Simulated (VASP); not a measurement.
## Core-hole spectrum of MoS2

What does the core hole do to the absorption edge in MoS2? The cell has space group P6_3/mmc. The start is a cell from a database of measured crystal structures.

Calculated with VASP 6.6.1; PBE, no spin polarisation; plane waves and PAW (Mo_sv, Mo_sv, S), in the first sound run; inputs show where later runs differ.

The database entry behind the starting cell differs from later determinations by our own check (about 0.3 % long), so it need not match the best structure at ambient conditions.

### 1. The structure

The cell holds 54 atoms: 18 Mo and 36 S. Cell: a = 9.507 Å, b = 9.507 Å, c = 12.324 Å, α = 90.0°, β = 90.0°, γ = 120.0°. It derives from MoS2, repeated 3×3×1. Nearest the centre at fractional (0.111, 0.222, 0.250): Mo1 at 0.00 Å, S52 at 2.41 Å, S46 at 2.41 Å, S34 at 2.41 Å, S28 at 2.41 Å, S47 at 2.41 Å, S29 at 2.41 Å, Mo4 at 3.17 Å.

### 2. Supercell without a hole

The cell without a hole gives, with ICORELEVEL = 1, the Kohn-Sham core levels of the initial state. It is a supercell, which puts a hole 9.5 Å from its nearest image.

File INCAR:

```
SYSTEM = MoS2
PREC = Accurate
ENCUT = 400
EDIFF = 1E-05
NELM = 100
ISMEAR = 0
SIGMA = 0.05
LREAL = Auto
ALGO = Fast
GGA = PE
NBANDS = 272
LASPH = .TRUE.
LWAVE = .FALSE.
LCHARG = .FALSE.
NCORE = 8
ICORELEVEL = 1
```

File POSCAR:

```
MoS2
1.0
    9.5070000000      0.0000000000      0.0000000000
   -4.7535000000      8.2333035138      0.0000000000
    0.0000000000      0.0000000000     12.3240000000
Mo Mo S
1 17 36
Direct
    0.1111111111      0.2222222222      0.2500000000
    0.1111111111      0.5555555556      0.2500000000
    0.1111111111      0.8888888889      0.2500000000
    0.4444444444      0.2222222222      0.2500000000
    0.4444444444      0.5555555556      0.2500000000
    0.4444444444      0.8888888889      0.2500000000
    0.7777777778      0.2222222222      0.2500000000
    0.7777777778      0.5555555556      0.2500000000
    0.7777777778      0.8888888889      0.2500000000
    0.2222222222      0.1111111111      0.7500000000
    0.2222222222      0.4444444444      0.7500000000
    0.2222222222      0.7777777778      0.7500000000
    0.5555555556      0.1111111111      0.7500000000
    0.5555555556      0.4444444444      0.7500000000
    0.5555555556      0.7777777778      0.7500000000
    0.8888888889      0.1111111111      0.7500000000
    0.8888888889      0.4444444444      0.7500000000
    0.8888888889      0.7777777778      0.7500000000
    0.1111111111      0.2222222222      0.6230000000
    0.1111111111      0.5555555556      0.6230000000
    0.1111111111      0.8888888889      0.6230000000
    0.4444444444      0.2222222222      0.6230000000
    0.4444444444      0.5555555556      0.6230000000
    0.4444444444      0.8888888889      0.6230000000
    0.7777777778      0.2222222222      0.6230000000
    0.7777777778      0.5555555556      0.6230000000
    0.7777777778      0.8888888889      0.6230000000
    0.2222222222      0.1111111111      0.1230000000
    0.2222222222      0.4444444444      0.1230000000
    0.2222222222      0.7777777778      0.1230000000
    0.5555555556      0.1111111111      0.1230000000
    0.5555555556      0.4444444444      0.1230000000
    0.5555555556      0.7777777778      0.1230000000
    0.8888888889      0.1111111111      0.1230000000
    0.8888888889      0.4444444444      0.1230000000
    0.8888888889      0.7777777778      0.1230000000
    0.1111111111      0.2222222222      0.8770000000
    0.1111111111      0.5555555556      0.8770000000
    0.1111111111      0.8888888889      0.8770000000
    0.4444444444      0.2222222222      0.8770000000
    0.4444444444      0.5555555556      0.8770000000
    0.4444444444      0.8888888889      0.8770000000
    0.7777777778      0.2222222222      0.8770000000
    0.7777777778      0.5555555556      0.8770000000
    0.7777777778      0.8888888889      0.8770000000
    0.2222222222      0.1111111111      0.3770000000
    0.2222222222      0.4444444444      0.3770000000
    0.2222222222      0.7777777778      0.3770000000
    0.5555555556      0.1111111111      0.3770000000
    0.5555555556      0.4444444444      0.3770000000
    0.5555555556      0.7777777778      0.3770000000
    0.8888888889      0.1111111111      0.3770000000
    0.8888888889      0.4444444444      0.3770000000
    0.8888888889      0.7777777778      0.3770000000
```

File KPOINTS:

```
Automatic mesh
0
Gamma
2 2 2
0 0 0
```

Potentials, in the order of the species: Mo_sv, Mo_sv and S (PBE family, release 64).

Run with:

```
mpirun -np 8 vasp_std
```

Output:

```text
[banner, memory and clock lines left out]
running    8 mpi-ranks, on    1 nodes
 distrk:  each k-point on    8 cores,    1 groups
 distr:  one band on    8 cores,    1 groups

 POSCAR found type information on POSCAR MoMoS
 POSCAR found :  3 types and      54 ions
|                                                                             |
|           W    W    AA    RRRRR   N    N  II  N    N   GGGG   !!!           |
|           W    W   A  A   R    R  NN   N  II  NN   N  G    G  !!!           |
|           W    W  A    A  R    R  N N  N  II  N N  N  G       !!!           |
|           W WW W  AAAAAA  RRRRR   N  N N  II  N  N N  G  GGG   !            |
|           WW  WW  A    A  R   R   N   NN  II  N   NN  G    G                |
|           W    W  A    A  R    R  N    N  II  N    N   GGGG   !!!           |
|                                                                             |
|     For optimal performance we recommend to set                             |
|       NCORE = 2 up to number-of-cores-per-socket                            |
|     NCORE specifies how many cores store one orbital (NPAR=cpu/NCORE).      |
|     This setting can greatly improve the performance of VASP for DFT.       |
|     The default, NCORE=1 might be grossly inefficient on modern             |
|     multi-core architectures or massively parallel machines. Do your        |
|     Unfortunately you need to use the default for GW and RPA                |
|     calculations (for HF NCORE is supported but not extensively tested      |
|     yet).                                                                   |
|                                                                             |

 LDA part: xc-table for (Slater+PW92), standard interpolation
 POSCAR, INCAR and KPOINTS ok, starting setup
 FFT: planning ... GRIDC
 FFT: planning ... GRID_SOFT
 FFT: planning ... GRID
 WAVECAR not read
 entering main loop
       N       E                     dE             d eps       ncg     rms          rms(c)
DAV:   1     0.392876321261E+04    0.39288E+04   -0.22944E+05  2568   0.134E+03
DAV:   2    -0.100697731114E+03   -0.40295E+04   -0.39114E+04  2656   0.377E+02
DAV:   3    -0.408249078356E+03   -0.30755E+03   -0.30385E+03  2696   0.890E+01
DAV:   4    -0.418669639458E+03   -0.10421E+02   -0.10349E+02  2632   0.162E+01
DAV:   5    -0.419058105751E+03   -0.38847E+00   -0.38744E+00  3000   0.288E+00    0.102E+02
RMM:   6    -0.396080029961E+03    0.22978E+02   -0.18538E+02  2427   0.208E+01    0.334E+01
RMM:   7    -0.392170630080E+03    0.39094E+01   -0.20711E+01  2334   0.775E+00    0.213E+01
RMM:   8    -0.392572176696E+03   -0.40155E+00   -0.10518E+01  2555   0.434E+00    0.341E+00
RMM:   9    -0.392523492615E+03    0.48684E-01   -0.26434E+00  2674   0.213E+00    0.282E+00
RMM:  10    -0.392477922637E+03    0.45570E-01   -0.55827E-01  2750   0.112E+00    0.554E-01
RMM:  11    -0.392487217968E+03   -0.92953E-02   -0.12984E-01  2995   0.431E-01    0.477E-01
RMM:  12    -0.392489072799E+03   -0.18548E-02   -0.40334E-02  2932   0.249E-01    0.230E-01
RMM:  13    -0.392488648968E+03    0.42383E-03   -0.75224E-03  2776   0.111E-01    0.945E-02
RMM:  14    -0.392488890488E+03   -0.24152E-03   -0.33174E-03  2879   0.623E-02    0.753E-02
RMM:  15    -0.392488934882E+03   -0.44393E-04   -0.87018E-04  2833   0.350E-02    0.492E-02
RMM:  16    -0.392488953072E+03   -0.18190E-04   -0.25512E-04  2343   0.167E-02    0.195E-02
RMM:  17    -0.392488957488E+03   -0.44159E-05   -0.84045E-05  2000   0.917E-03
   1 F= -.39248896E+03 E0= -.39248896E+03  d E =-.473115E-26
```

The job ended after 81 s (8 MPI ranks of Intel Xeon 6975P-C (Granite Rapids), shared host; peak memory 2 GiB; 11 min of CPU time).

The logs omit lines about the potential files and the build; timing stands in the text.

[end of part 1 of 4]

[Lines on the potential files, build, host, timing and source positions are cut from VASP's logs without a mark.]

[Logs are printed without paths, hosts, clocks, repeated set-up lines and the standing remarks that a program may print on its own settings, such as how far it seeks lower states.]

[Hosts, paths, dates, database ids (printed as entryN), source tags and the programs' standing remarks are cut or masked in the printed files.]
